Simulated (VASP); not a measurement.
Input of a VASP 6.6.1 run:

Contents of INCAR:

```
SYSTEM = AlFe
PREC     = Accurate       ! precision mode
ENCUT    = 520            ! plane-wave cutoff, eV
EDIFF    = 1E-7           ! SCF threshold, eV
ISMEAR   = 1              ! smearing method
SIGMA    = 0.1            ! smearing width, eV
LREAL    = .False.        ! projectors in reciprocal space
LASPH    = .True.         ! aspherical terms in the spheres
NELM     = 120            ! most SCF steps
ALGO     = Normal         ! electronic algorithm
ISIF     = 2              ! what is computed and relaxed
LWAVE    = .False.        ! write WAVECAR
LCHARG   = .True.         ! write CHGCAR
LDIPOL   = .True.       
IDIPOL   = 3            
DIPOL    = 0.5 0.5 0.500
GGA      = PE             ! functional
LVHAR    = .True.       
LVACPOTAV= .True.       
KPAR     = 2
```

Contents of KPOINTS:

```
Automatic mesh
0
Gamma
  14 10 1
  0 0 0
```

Contents of POSCAR:

```
AlFe                                    
1.0
    2.8400000000      0.0000000000      0.0000000000
    0.0000000000      4.0163665000      0.0000000000
    0.0000000000      0.0000000000     20.0245000000
  Fe              Al            
     4     4
Direct
     0.0000000000000000    0.0000000000000000    0.3508940839905850
     0.0000000000000000    0.5000000000000000    0.4476100787399449
     0.0000000000000000    0.0000000000000000    0.5523949112600488
     0.0000000000000000    0.5000000000000000    0.6491059160094151
     0.5000000000000000    0.5000000000000000    0.3434232976510974
     0.5000000000000000    0.0000000000000000    0.4514259500774355
     0.5000000000000000    0.5000000000000000    0.5485790399225581
     0.5000000000000000    0.0000000000000000    0.6565767023489025
```

Potentials or basis: VASP PAW PBE potentials, release 64 (Fe, Al).

Run with:

```console
$ cat potpaw_PBE.64/Fe/POTCAR potpaw_PBE.64/Al/POTCAR > POTCAR
$ mpirun -np 2 vasp_std > vasp.out
```

(1) Estimate the work function of the upper face.

(2) Predict the work function of the lower face.

(3) Estimate the band gap on the k mesh.

Answers

(1) 4.70 eV.

(2) 4.71 eV.

(3) none (metal or under the smearing width).

Cost: the VASP run behind this took 3.2 min on 2 MPI ranks of AMD EPYC 9R45 (Zen 5). The host was shared with other jobs, which can slow a run.
